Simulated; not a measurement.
**Relaxing cadmium (beta-Sn type)**

Computed with DFT, BLYP, plane waves (420 eV) with PAW, scalar-relativistic. The PAW files were generated under PBE, with cores re-solved for the functional.

k-point mesh 12×12×8, Fermi-Dirac smearing 0.1 eV, no spin polarisation. Cell and atoms relax.

Starting structure:

```yaml
crystal:
  lattice:
    - [-2.7481595039, 2.7481595039, 1.5004950891]
    - [2.7481595039, -2.7481595039, 1.5004950891]
    - [2.7481595039, 2.7481595039, -1.5004950891]
  atoms:
    - { symbol: Cd, position: [0.0, 0.0, 0.0] }
    - { symbol: Cd, position: [0.75, 0.25, 0.5] }
hamiltonian:
  xc: blyp
  pseudopotentials:
    kind: paw
    paw:
      Cd: "pseudopotentials/Cd.paw"
basis:
  ecutwfc: 420
  fft_grid_basis: typed
kpoints:
  mp_grid: { grid: [12, 12, 8], shift: [0, 0, 0] }
magnetization:
  spin_polarized: false
scf:
  occupations: { method: fermi_dirac, width: 0.1 }
relax:
  max_steps: 60
  f_tol: 0.01
  cell: {}
```

Question: The pressure at the start is 10.8 GPa. By how much does the volume change?

Answer: From 22.66 to 29.57 Å³ per atom, 30.5 %. The final cell has a = 3.170 Å, b = 8.796 Å, c = 4.409 Å, β = 105.84°.

The cell has left the beta-Sn structure type; it ends in C2/c.

Question: How much energy does the relaxation gain?

Answer: 178.3 meV per atom.

The k-point mesh keeps fewer symmetry operations than the starting structure has, so the cell can leave it.

Cost: the BLYP relaxation behind this (2 atoms in its input) took 88 s of wall time on 2 threads of Arm Neoverse V2. The host was shared with other jobs. The program was a development build.
